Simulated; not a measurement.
**HgS: relaxed-ion elastic tensor**

Method: DFT PBE, scalar-relativistic, plane waves, PAW. Plane waves to 420 eV; Γ-centred k mesh 6×6×6; fixed occupations. No spin polarisation.

Relaxed structure:
```
Hg S
1.0
    -4.34370    4.34370    3.40845
     4.34370   -4.34370    3.40845
     4.34370    4.34370   -3.40845
Hg S
4 4
Direct
  0.49315 0.16362 0.13121
  0.03242 0.36194 0.86879
  0.83638 0.96758 0.32953
  0.63806 0.50685 0.67047
  0.56890 0.88123 0.98754
  0.89368 0.58136 0.01246
  0.11877 0.10632 0.68767
  0.41864 0.43110 0.31233
```

It was reached by relaxing an invented guess, and it needn't be the stable form of this composition. Spin–orbit coupling is left out, which matters for heavy elements. No dispersion correction is applied, so modes and constants that involve weak contacts between layers, chains or molecules come out too soft.

Question: Give the relaxed-ion elastic constants (GPa, Voigt order xx yy zz yz xz xy, on the Cartesian axes of the cell above).

Answer:
```
16.0  2.6  4.7  0.0  0.0  0.8
 2.6 16.0  4.7  0.0  0.0 -0.8
 4.7  4.7  5.3  0.0  0.0  0.0
 0.0  0.0  0.0  5.4  0.0  0.0
 0.0  0.0  0.0  0.0  5.4  0.0
 0.8 -0.8  0.0  0.0  0.0  6.3
```

Question: Is the crystal stable against homogeneous strain?

Answer: Yes: the least eigenvalue of the tensor is 2.6 GPa.

Question: And the moduli of a polycrystal (Hill averages)?

Answer: B = 6 GPa, G = 4 GPa, E = 10 GPa, ν = 0.21.

Timing: the PBE elastic-constant run behind this (8 atoms in its input) took 36 min (wall time) on 4 threads of Arm Neoverse V1, with a peak memory of 1.7 GiB. The command was `dft run input.yaml --threads 4 --pin off --max-ram 8192MiB --backend cpu --events-out ev --progress --plain --runs-dir out`. The host was shared with other jobs. The program was a development build.
